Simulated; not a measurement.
The calculation used DFT PBE, scalar-relativistic, plane waves, PAW. Settings: cutoff 420 eV, Γ-centred meshes spaced at most about 0.3 Å⁻¹, and about 0.25 Å⁻¹ or finer for metals (2π included), Gaussian smearing. No spin polarisation.

All energies are static (0 K, no zero-point motion).

Two forms of ZnCd2Te2S were relaxed alike.

A.

```yaml
crystal:
  lattice:
    - [3.81874, 0.00000, 0.00000]
    - [0.00000, 4.07308, 0.00000]
    - [0.00000, 0.00000, 10.42963]
  atoms:
    - { symbol: Zn, position: [0.50000, 0.50000, 0.12936] }
    - { symbol: Cd, position: [0.50000, 0.50000, 0.83608] }
    - { symbol: Cd, position: [0.50000, 0.00000, 0.46387] }
    - { symbol: Te, position: [0.00000, 0.00000, 0.02352] }
    - { symbol: Te, position: [0.00000, 0.50000, 0.34706] }
    - { symbol: S, position: [0.50000, 0.00000, 0.70011] }
```

B.

```yaml
crystal:
  lattice:
    - [5.96269, 0.00000, 0.00000]
    - [0.00000, 5.96269, 0.00000]
    - [0.00000, 0.00000, 5.45065]
  atoms:
    - { symbol: Zn, position: [0.50000, 0.50000, 0.00000] }
    - { symbol: Cd, position: [0.00000, 0.50000, 0.50000] }
    - { symbol: Cd, position: [0.50000, 0.00000, 0.50000] }
    - { symbol: Te, position: [0.50000, 0.50000, 0.50000] }
    - { symbol: Te, position: [0.00000, 0.00000, 0.50000] }
    - { symbol: S, position: [0.00000, 0.00000, 0.00000] }
```

Question: Which is lower in energy, and by how much?

Answer: A is lower, by 258 meV/atom. A has space group Pmm2 (No. 25), 27.0 Å³/atom and no gap on its mesh; B has space group P4/mmm (No. 123), 32.3 Å³/atom and no gap. Counting S or Te atoms around Cd and Zn (for each partner element, those within 1.25 times its shortest distance or 1.15 times the sum of covalent radii, where it is the nearest in units of that sum or under 1.3; a plus sign parts groups by distance over the sum of covalent radii; a slash parts the counts of unlike sites), A has Zn 6, Cd 5/2+4 and B has Zn 2, Cd 4. The denser one is the lower, and pressure would at first widen the difference. In A, around Zn lie 6 Te at 2.97–3.00 Å and 1 Cd at 3.06 Å; Cd on its first site has 2 S at 2.48 Å, 1 Zn at 3.06 Å and 4 Te at 3.41 Å; Te on its first site is surrounded by 4 Zn at 3.00 Å and 4 Cd at 3.41 Å; S has 3 Cd at 2.46–2.48 Å; 2 more sites not described. In B, Zn is surrounded by 2 Te at 2.73 Å; Cd is surrounded by 4 Te at 2.98 Å; around Te on its first site lie 2 Zn at 2.73 Å and 4 Cd at 2.98 Å; around S lie 2 Te at 2.73 Å; 1 more site not described. Both come from invented guesses.

Spin–orbit coupling, which can matter for Te, is left out. Cells relaxed within their symmetry can be saddle points.
